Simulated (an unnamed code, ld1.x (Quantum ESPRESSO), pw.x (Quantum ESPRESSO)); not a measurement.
From atom to crystal: ultrasoft potential for P (Z = 15)

ld1.x (Quantum ESPRESSO) 7.5 input, shortened:

```
&input
   title='P', zed=15., rel=1, dft='PBESOL', iswitch=3,
   config='[Ne] 3s2 3p3'
 /
 &inputp
   pseudotype=3, tm=.true., lloc=-1, rcloc=1.80,
   nlcc=.true.,
   which_augfun='PSQ', rmatch_augfun_nc=.true.
 /
4
3S  1  0   2.00   0.00  1.15  1.50  0.0
3S  1  0   0.00   0.55  1.15  1.50  0.0
3P  2  1   3.00   0.00  1.35  1.85  0.0
3P  2  1   0.00   0.70  1.35  1.85  0.0
 &test
   configts(1)='3s2 3p3'
 /
```

Crystal test: fcc P in pw.x 7.5, no spin, 15³ k-points, Fermi–Dirac smearing 0.01 Ry, cutoffs 40/320 Ry. The lattice is a test structure that the element need not adopt, and mesh and smearing are coarse.

pw.x input:

```
&control
  calculation='scf', prefix='x', pseudo_dir='./', outdir='./tmp', tstress=.true., disk_io='none'
/
&system
  ibrav=0, nat=1, ntyp=1, ecutwfc=40, ecutrho=320, nbnd=9,
  occupations='smearing', smearing='fd', degauss=0.01
/
&electrons
  conv_thr=1e-09, mixing_beta=0.4, electron_maxstep=70
/
ATOMIC_SPECIES
P 1.0 P.UPF
CELL_PARAMETERS angstrom
  0.00000000 1.91729364 1.91729364
  1.91729364 0.00000000 1.91729364
  1.91729364 1.91729364 0.00000000
ATOMIC_POSITIONS crystal
P 0.0000 0.0000 0.0000
K_POINTS automatic
15 15 15 0 0 0
```

```bash
pw.x < P.scf.in > P.scf.out
```

Task: How does the run end?

Result: It converges; the pressure is 7.42 GPa against -0.60 GPa from all-electron LAPW. This is a poor potential for the solid. The log shows:

```
Message from routine setup:
     using ibrav=0 with symmetry is DISCOURAGED, use correct ibrav instead
     lattice parameter (alat)  =       5.1239  a.u.
     unit-cell volume          =      95.1245 (a.u.)^3
     number of electrons       =         5.00
     number of Kohn-Sham states=            9
     kinetic-energy cutoff     =      40.0000  Ry
     charge density cutoff     =     320.0000  Ry
     scf convergence threshold =      1.0E-09
     Exchange-correlation= PBESOL
     number of k points=   120  Fermi-Dirac smearing, width (Ry)=  0.0100
     iteration #  1     ecut=    40.00 Ry     beta= 0.40
     total energy              =     -15.45514647 Ry
     estimated scf accuracy    <       0.00174661 Ry
     iteration #  2     ecut=    40.00 Ry     beta= 0.40
     total energy              =     -15.45497082 Ry
     estimated scf accuracy    <       0.00045516 Ry
     iteration #  3     ecut=    40.00 Ry     beta= 0.40
     total energy              =     -15.45500974 Ry
     estimated scf accuracy    <       0.00000365 Ry
     iteration #  4     ecut=    40.00 Ry     beta= 0.40
     total energy              =     -15.45500993 Ry
     estimated scf accuracy    <          5.2E-09 Ry
     iteration #  5     ecut=    40.00 Ry     beta= 0.40
     the Fermi energy is    11.6902 ev
!    total energy              =     -15.45500994 Ry
     estimated scf accuracy    <          6.5E-10 Ry
     smearing contrib. (-TS)   =      -0.00233801 Ry
     The total energy is F=E-TS. E is the sum of the following terms:
     one-electron contribution =       6.09352972 Ry
     hartree contribution      =       0.20831505 Ry
     xc contribution           =      -5.93661801 Ry
     ewald contribution        =     -15.81789869 Ry
     convergence has been achieved in   5 iterations
          total   stress  (Ry/bohr**3)                   (kbar)     P=       74.17
     Message from routine punch:
     Nothing written, as per user request (disk_io='none')
```

Run time: one of the runs behind this took 0.78 s of wall time on one thread of Arm Neoverse V2. The host was shared with other jobs, which can slow a run.
